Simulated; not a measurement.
# An O vacancy in rocksalt CaO, 63 atoms, charge +1

All numbers come from an electronic-structure code (PAW, plane waves, no spin–orbit coupling) at the single k point (¼, ¼, ¼) without its symmetry partners. The atoms were relaxed with PBEsol in a fixed cell; other functionals are single points on those atoms unless said otherwise. The valence top and gap of the host come from its small cell on a dense mesh, with the band extrema sought between the mesh points, lined up by the mean potential, PBEsol gap 3.54 eV, HSE06 gap 5.31 eV. The charge correction uses an assumed dielectric constant of 11.9.

Cell: a = 9.535 Å, b = 9.535 Å, c = 9.535 Å, α = 90.00°, β = 90.00°, γ = 90.00°.

Nearest atoms after relaxation, from the placed atom (for vacancies from the middle of the vacant sites): Ca at 2.49 Å, Ca at 2.49 Å, Ca at 2.49 Å, Ca at 2.50 Å, Ca at 2.50 Å, Ca at 2.50 Å, O at 3.35 Å, O at 3.35 Å.

Chemical potentials μ are those of reference phases of the elements at zero temperature by the same functional (the usual solids, diamond for C, grey Sn, and the molecules H2, N2, O2, F2, Cl2, Br2 and S8).

| functional | E(defect) − E(host) − Σ nμ + q·E_VBM (eV) | monopole (eV) | alignment (eV) | formation energy at E_F = VBM (eV) | moment (μB) | wall time, shared host |
| --- | --- | --- | --- | --- | --- | --- |
| PBEsol | 3.93 | 0.18 | -0.17 | 3.94 | 1.0 | 3.6 s on NVIDIA GB200 (relaxation) |
| HSE06 | 2.96 | 0.18 | -0.16 | 2.98 | 1.0 | 23 s on NVIDIA GB200 |

Question: How does the monopole term follow by hand for this cubic cell?

Answer: q²·α·e²/(4πε₀)/(2εL) with the Madelung constant α = 2.837 and e²/4πε₀ = 14.40 eV·Å: 1 × 2.837 × 14.40 / (2 × 11.9 × 9.535) = 0.18 eV.

HSE06 one-electron levels near the gap (the ten most localised at most), from the host's valence top, not corrected for the charge's images:

```csv
level (eV),spin,filling,atoms sharing it,element of the atom with most weight
-0.29,up,1.00,27.1,spread
-0.29,down,1.00,27.2,spread
-0.13,up,1.00,29.7,spread
-0.13,up,1.00,29.7,spread
-0.13,down,1.00,29.9,spread
-0.13,down,1.00,29.9,spread
2.33,up,1.00,8.8,Ca
4.58,down,0.00,8.9,Ca
```

All elements are taken at their own reference at once; growth conditions shift these energies, within the limits that competing phases set.

One k point and a cell of this size can leave errors of several tenths of an eV in such numbers.
